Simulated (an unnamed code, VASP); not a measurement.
# One calculation of Sb2Se, two programs

```xyz
6
Lattice="0.0000 4.7333 4.7333 4.7333 0.0000 4.7333 4.7333 4.7333 0.0000" Properties=species:S:1:pos:R:3 pbc="T T T"
Sb    5.9166    5.9166    5.9166
Sb    3.5500    3.5500    5.9166
Sb    3.5500    5.9166    3.5500
Sb    5.9166    3.5500    3.5500
Se    0.0000    0.0000    0.0000
Se    2.3666    2.3666    2.3666
```

Alike in both runs: task relaxation of cell and atoms; functional PBE; k mesh 4 × 4 × 4; occupations gaussian, width 0.1 eV; no spin polarisation.

```csv
,VASP,unnamed code
version,VASP 6.6.1,unnamed code
potentials or method,"VASP PAW PBE potentials, release 64 (Sb, Se)","scalar-relativistic, plane waves, PAW"
plane-wave cutoff (eV),600,420
valence electrons in the cell,32,92
```

The unnamed code gave:

```
gap on the k mesh at the Fermi level, each at its own relaxed structure (eV) : none
relaxed volume (Å³/atom)                                                     : 27.15
relaxed cell length with the largest relative difference (Å)                 : 6.130
energy change over the relaxation (meV/atom)                                 : -249
```

Q: Estimate VASP's values.

A: gap on the k mesh at the Fermi level, each at its own relaxed structure (eV): none; relaxed volume (Å³/atom): 27.11; relaxed cell length with the largest relative difference (Å): 6.127; energy change over the relaxation (meV/atom): -253.

A gap of «none» marks a metal or a gap that the smearing closes. The two sets of potentials don't hold the same shells in valence.

Caveats: the volume moved by over 15 % (VASP). The runs have no spin-orbit coupling, so splittings on Sb are missing.

How long it took:

- unnamed code: 38 s of wall time on 1 thread of an Arm Neoverse V1, started by `dft run input.yaml --threads 1 --pin off --max-ram 2560MiB --backend cpu --events-out ev --progress --plain --runs-dir out`.

Each run was timed once on a shared host, so it is rough. The unnamed code's time covers its whole relaxation, of 6 steps. The unnamed code was a development build. These times show the scale of the cost.
